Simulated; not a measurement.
Mn$_{3}$Si$_{2}$, a cell with a point defect

```xyz
5
Lattice="3.3633 -0.0227 0.0381 -0.0227 3.3517 -0.0036 0.0780 -0.0073 6.7206" Properties=species:S:1:pos:R:3 pbc="T T T"
Mn    0.0161    1.7993    2.1169
Mn    1.7397    0.0319    4.6179
Mn    1.6517    1.7321    6.7257
Si    3.2832    1.6888    4.9240
Si    1.6877   -0.0067    1.7790
```

Method: PBEsol, non-collinear spin; PAW, plane waves to 420 eV, 5×5×3 (shifted by 0, 0.5, 0.5 steps) mesh, fermi-dirac occupations (width 0.1 eV), atoms fixed.

Magnetic state (reached from a saved solution, and it need not be the lowest): Mn1 along (0.49, 0.87, 0.00), Mn2 along (0.49, 0.87, 0.00), Mn3 along (-0.49, -0.87, 0.00).

- Moments: Mn1 2.40, Mn2 2.44, Mn3 2.61 μB of spin moment in small spheres round the atoms, which read low; net size 2.33 μB a cell.
- Stress: The pressure is -8.2 GPa (compression positive), so with the atoms held at these fractions the cell would first shrink; the forces are large, so a full relaxation may end otherwise. The principal stresses -14.5, -7.0, -3.1 GPa differ, so its shape would change too.
- Forces: The largest is on Mn2: 1.68 eV/Å, components (-1.09, -0.17, -1.26). It makes 128° with the line to a nearest neighbour, Si4 at 2.29 Å.
- Electronic structure: It is a metal, with about 3.4 states/eV a cell as the mean within 0.25 eV of the Fermi level, mostly Mn d (77 %) and Si p (15 %).
- Formation energy: 0.25 eV an atom against the elements' usual phases (free molecules for gases, crystals otherwise, with no correction for O₂ or N₂), so at this geometry it isn't bound against them. Relaxing would lower it.

Origin: a cell with a point defect, so it need not be a known compound. Caveats: the k mesh is coarse if the cell is a metal; atoms or cell far from equilibrium.

Run time: the run behind this (5 atoms in its input) needed 23 s on 2 threads (processor not recorded). The program was a development build.
